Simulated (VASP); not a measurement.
ReS2:

```
CELL_PARAMETERS angstrom
0.00000 2.67966 2.67966
2.67966 0.00000 2.67966
2.67966 2.67966 0.00000
ATOMIC_POSITIONS crystal
Re 0.00000 0.00000 0.00000
S 0.25000 0.25000 0.25000
S 0.75000 0.75000 0.75000
```

Measurements of this composition are mostly on another form, of space group No. 2.

The cell isn't the ideal one: cell and atoms relaxed from a first guess.

```yaml
Program: VASP 6.6.1
Task: relaxation of cell and atoms
Functional: PBE
Potentials_or_basis: VASP PAW PBE potentials, release 64 (Re, S)
Cutoff: 600 eV
k_mesh: 12 × 12 × 12
Occupations: fermi-dirac, width 0.08 eV
Spin: no spin polarisation
```

At the start: pressure 63.9 GPa; volume 12.83 Å³/atom.

**Question.** How do energy, volume and symmetry change on relaxing?

**Answer.** Over 5 steps the energy falls by 512.4 meV/atom and the volume is 15.98 Å³/atom (+24.6 %); space group Fm-3m (No. 225, to 0.05 Å).

The path:
```tsv
step	energy change (eV)	largest force (eV/Å)	pressure (GPa)	volume (Å³)
1	0.0000	0.0000	63.93	38.48
2	1.8452	0.0000	-26.31	74.61
3	-1.5113	0.0000	-5.20	49.52
4	-1.5351	0.0000	-1.53	48.39
5	-1.5372	0.0000	0.01	47.95
```

Final structure:
```xyz
3
Lattice="0.0000 2.8836 2.8836 2.8836 0.0000 2.8836 2.8836 2.8836 0.0000" Properties=species:S:1:pos:R:3 pbc="T T T"
Re    0.0000    0.0000    0.0000
S     1.4418    1.4418    1.4418
S     4.3254    4.3254    4.3254
```

Caveat: the volume moved by over 15 % at a fixed basis, so the end points are rough.

The PBE cell relaxation behind this (3 atoms in its input) took 84 s (wall time) on one MPI rank of Intel Xeon 6975P-C (Granite Rapids). The command was `mpirun -np 1 vasp_std > vasp.out`. The host was shared, so the time is rough.
